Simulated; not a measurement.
# Zone-centre phonons of ZrSe₂ at 7.7 GPa: input and output

Method: DFT LDA, scalar-relativistic, plane waves, PAW.

Launched with:
```bash
dft run input.yaml --threads 1 --pin off --max-ram 1228MiB --backend cpu --events-out ev --progress --plain --runs-dir out
```

Input (bare energies are in eV):
```yaml
crystal:
  lattice:
    - [0.0, 3.1552, 3.1552]
    - [3.1552, 0.0, 3.1552]
    - [3.1552, 3.1552, 0.0]
  atoms:
    - { symbol: Zr, position: [0.0, 0.0, 0.0] }
    - { symbol: Se, position: [0.25, 0.25, 0.25] }
    - { symbol: Se, position: [0.75, 0.75, 0.75] }
basis:
  ecutwfc: 420
kpoints:
  mp_grid: { grid: [12, 12, 12] }
hamiltonian:
  xc: lda
scf:
  occupations: { method: fermi_dirac, width: 0.15 }
output:
  eigenvalues: true
phonons:
  method: dfpt
  eigenvectors: true
```

Results section of the output:
```
--- Phonons (Γ-DFPT): 2 representative perturbations + reference, on 163 of 1728 k-points (Σ response iterations 14) ---
  k mesh reduced under 8 symmetry operations, with k and −k counted as one. Each operation leaves every solved displacement unchanged or reverses it
  ASR residual: 8.950e-5 → 0.000e0 eV/Å²; symmetrization residual: 3.986e-6 eV/Å²
  ASR residual per site (eV/Å²): 8.95e-5 8.21e-6 8.21e-6
  Γ frequencies (cm⁻¹): 0.00 0.00 0.00 157.92 157.92 157.92 178.10 178.10 178.10
  non-analytic LO–TO correction: not included (Born effective charges unavailable; polar crystals: no LO–TO splitting at Γ)
```

The cell is the ideal cubic fluorite prototype; this isn't the usual structure of the compound. In a metal, frequencies and elastic constants depend on the k mesh and the smearing, soft modes and shear constants most. A semilocal functional can close a gap that the real compound has.

Timing: the LDA phonon run behind this took 4.3 min (wall time) on one thread (processor not recorded). The program was a development build.
